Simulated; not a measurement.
Computed with DFT PBE, scalar-relativistic, plane waves, PAW. All cells share a 420 eV cutoff and Γ-centred k meshes spaced at most about 0.3 Å⁻¹ (about 0.25 or finer for metals, 2π included). No spin polarisation.

These are static total energies at zero pressure.

Compare these two cells of Al₅Cl, each relaxed at this level.

A.

```yaml
crystal:
  lattice:
    - [5.52588, 0.00000, 0.00000]
    - [-2.76294, 4.78555, 0.00000]
    - [0.00000, 0.00000, 4.57829]
  atoms:
    - { symbol: Al, position: [0.66667, 0.33333, 0.00000] }
    - { symbol: Al, position: [0.50000, 0.00000, 0.50000] }
    - { symbol: Al, position: [0.50000, 0.50000, 0.50000] }
    - { symbol: Al, position: [0.00000, 0.50000, 0.50000] }
    - { symbol: Al, position: [0.33333, 0.66667, 0.00000] }
    - { symbol: Cl, position: [0.00000, 0.00000, 0.00000] }
```

B.

```yaml
crystal:
  lattice:
    - [0.00000, 3.87742, 3.87742]
    - [3.87742, 0.00000, 3.87742]
    - [3.87742, 3.87742, 0.00000]
  atoms:
    - { symbol: Al, position: [0.37510, 0.37510, 0.87470] }
    - { symbol: Al, position: [0.87470, 0.37510, 0.37510] }
    - { symbol: Al, position: [0.75000, 0.75000, 0.75000] }
    - { symbol: Al, position: [0.37510, 0.37510, 0.37510] }
    - { symbol: Al, position: [0.37510, 0.87470, 0.37510] }
    - { symbol: Cl, position: [0.00000, 0.00000, 0.00000] }
```

Question: Which form is favoured at zero pressure, and by what margin per atom?

Answer: A is lower, by 41 meV/atom. A has space group P6/mmm (No. 191), 20.2 Å³/atom and no gap on its mesh; B has space group F-43m (No. 216), 19.4 Å³/atom and no gap. Counting Al atoms around Cl (those within 1.25 times the shortest such distance or 1.15 times the sum of covalent radii, 1.27 where that leaves under three; a plus sign parts nearer from farther groups; the shortest distance is added where it exceeds 1.18 times the sum of covalent radii), A has Cl 6+12 from 3.2 Å and B has Cl 16 from 3.2 Å. The lower one is the more open, so pressure narrows the difference. Even the lower one lies +0.13 eV/atom against the reference forms of the elements (uncorrected), a margin that errors in the energy of the gaseous reference can exceed. In A, around Al on a site of symmetry -6m2 lie 6 Al at 2.79 Å, 3 Al at 3.19 Å and 3 Cl at 3.19 Å; Al on a site of symmetry mmm has 8 Al at 2.76–2.79 Å and 4 Cl at 3.59 Å; Cl has 6 Al at 3.19 Å and 12 Al at 3.59 Å (long against the sum of covalent radii). In B, around Al on a site of symmetry 3m lie 6 Al at 2.74 Å, 3 Al at 3.21 Å and 3 Cl at 3.22 Å; Al on a site of symmetry -43m has 12 Al at 3.21 Å and 4 Cl at 3.36 Å; Cl has 16 Al at 3.22–3.36 Å (long against the sum of covalent radii). Both come from invented guesses. The lowest form computed isn't among them: it has space group P4/mmm (No. 123), 17.7 Å³/atom and lies 123 meV/atom below the best shown.

Cells relaxed within their symmetry can be saddle points. Some candidate types were left out of the draw beforehand, so a known form may be missing.
